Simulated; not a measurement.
An input:

```yaml
crystal:
  lattice:
    - [-1.8534242954, 1.8535992223, 1.3068135566]
    - [1.8535992223, -1.8534242954, 1.3068135566]
    - [3.1150261771, 3.1150261771, -1.3064931776]
  atoms:
    - { symbol: W, position: [2.23358e-05, 0.9999776642, 0.0] }
    - { symbol: W, position: [0.7499776642, 0.2500223358, 0.5] }
hamiltonian:
  xc: lda
  pseudopotentials:
    kind: paw
    paw:
      W: "pseudopotentials/W.paw"
basis:
  ecutwfc: 420
  fft_grid_basis: typed
kpoints:
  mp_grid: { grid: [15, 15, 8], shift: [0, 0, 0] }
magnetization:
  spin_polarized: false
scf:
  occupations: { method: fermi_dirac, width: 0.1 }
  lower_state_search: "off"
output:
  stress: true
```

Terminal output

```
Warning: the record states the generating functional pbe (its physics header spells it `PBE`), which answers neither for hamiltonian.xc's functional nor for the lda family's — results may be inconsistent (PPs are generated against a specific XC)
Engine: dft, x86_64-unknown-linux-gnu
Pseudopotentials: kind: paw
Pseudopotential: W, paw, valence charge 14, recommended cutoff 420 eV (normal) 
Functional definition: SPW92
  exchange = slater_x
  correlation = pw_c
Crystal: 2 atoms, lattice volume = 30.182 Å³
Basis set: ecut = 420 eV, 587 PW (Γ)
Bands: 18, of which v1, the nominal top of the filled ones, is band 14 counted from 1 (13 counted from 0)
Symmetry: 4 space group operations
Space group: C2/c (ITA 15), of the structure as read, at distance tolerance 3.1e-5 Å
k-points: 488 of 1800
Non-local potential: W, projectors of the file, l = 0: 3, l = 1: 2, l = 2: 2, l = 3: 1
PAW form: soft (Blöchl's): semilocal exchange-correlation on the pseudo side does not see the compensation charge
PAW frozen core: W, regenerated for the run's functional, and the local potential with it (the file was generated under x = pbe(κ = 0.804, μ = 0.2195149727645171), c = pbe(β = 0.06672455060314922))
PAW one-centre angular grid: W, 590 points (default); XC on 64 Gauss nodes
Initial density: superposition of atomic densities (neutral atoms: chi_scale 0, normalization atom), corrected by the library's trained network
Initial wavefunctions: pseudopotential atomic-orbital guess
Functional: x = slater, c = lda
SCF iter   1: F=—  HF=-20259.068519 eV  |F-HF|=—  |Δ(HF+E_count)|=         —  Δρ=7.22e-3  dr2=8.47e-3  ethr=1.77e-3  ⟨swp⟩=5.1  Hψ=37194  notcnv=0
SCF iter   2: F=—  HF=-20259.067615 eV  |F-HF|=—  |Δ(HF+E_count)|=   9.04e-4  Δρ=4.30e-3  dr2=3.28e-3  ethr=3.03e-5  ⟨swp⟩=1.9  Hψ=13995  notcnv=0
SCF iter   3: F=—  HF=-20259.066764 eV  |F-HF|=—  |Δ(HF+E_count)|=   8.51e-4  Δρ=3.43e-4  dr2=1.77e-5  ethr=1.17e-5  ⟨swp⟩=2.0  Hψ=11824  notcnv=0
SCF iter   4: F=—  HF=-20259.066756 eV  |F-HF|=—  |Δ(HF+E_count)|=   7.32e-6  Δρ=7.58e-5  dr2=1.57e-6  ethr=6.32e-8  ⟨swp⟩=2.0  Hψ=15683  notcnv=0
iter 5 did not close the SCF: its close was put off for the readings that it lacked (scf_convergence_deferred on its scf_iter line)
SCF iter   5: F=-20259.066756 eV  HF=-20259.066756 eV  |F-HF|=2.73e-8  |Δ(HF+E_count)|=   5.83e-7  Δρ=1.49e-5  dr2=4.86e-8  ethr=5.60e-9  ⟨swp⟩=3.0  Hψ=15903  notcnv=0
SCF iter   6: F=-20259.066756 eV  HF=-20259.066756 eV  |F-HF|=8.37e-11  |Δ(HF+E_count)|=   1.08e-8  Δρ=1.92e-6  dr2=5.19e-10  ethr=1.74e-10  ⟨swp⟩=2.2  Hψ=31955  notcnv=0
SCF 1 converged in 6 iterations: F = -20259.066756 eV  dr2 = 5.19e-10
SCF converged after 6 iterations
Free energy (F): -20259.066756 eV
Harris-Foulkes:  -20259.066756 eV  (|F-HF|=8.37e-11)
Internal energy: -20259.031421 eV  (E = F + TS)
E sigma→0 (E₀):  -20259.049088 eV
Entropy (-TS):   -0.035335 eV (-17.667 meV/atom)
Fermi energy:    23.267610 eV
--- Per-component energies (eV) ---
  E_band       = -136.556831
  E_kinetic    = 907.947761
  E_local      = -1156.400159  (includes V_loc(G=0)·N_el)
  E_nonlocal   = 14.214429
  E_hartree    = 419.776897
  E_xc         = -532.306369
  E_vxc        = -480.720564  (∫ρ·V_xc dr)
  E_paw        = -16620.082319  (= ΣΔE_a)
  E_vpaw       = -261.151518  (= ΣTr[D̂ρ^β])
  E_aug_tail   = -0.000113  (compensation charges beyond the density's cutoff)
  E_ewald      = -3292.747854
  E_core_change = 0.566306  (= ΣΔE_core)
  E_smearing   = -0.035335  (= −TS)
  E_closure    = 0.000000  (closes the sum)
  Σ components = -20259.066756   (vs F -20259.066756, Δ=0.00e0)
--- Stress (GPa, compression-positive) ---
       14.115689       0.469950      -0.030552
        0.469950      14.115689      -0.030552
       -0.030552      -0.030552      13.746394
  P = ⅓ Tr σ = 13.9926 GPa (139.926 kbar)
```

The run behind this (2 atoms in its input) took 3.2 s on 2 threads (processor not recorded). The program was a development build.
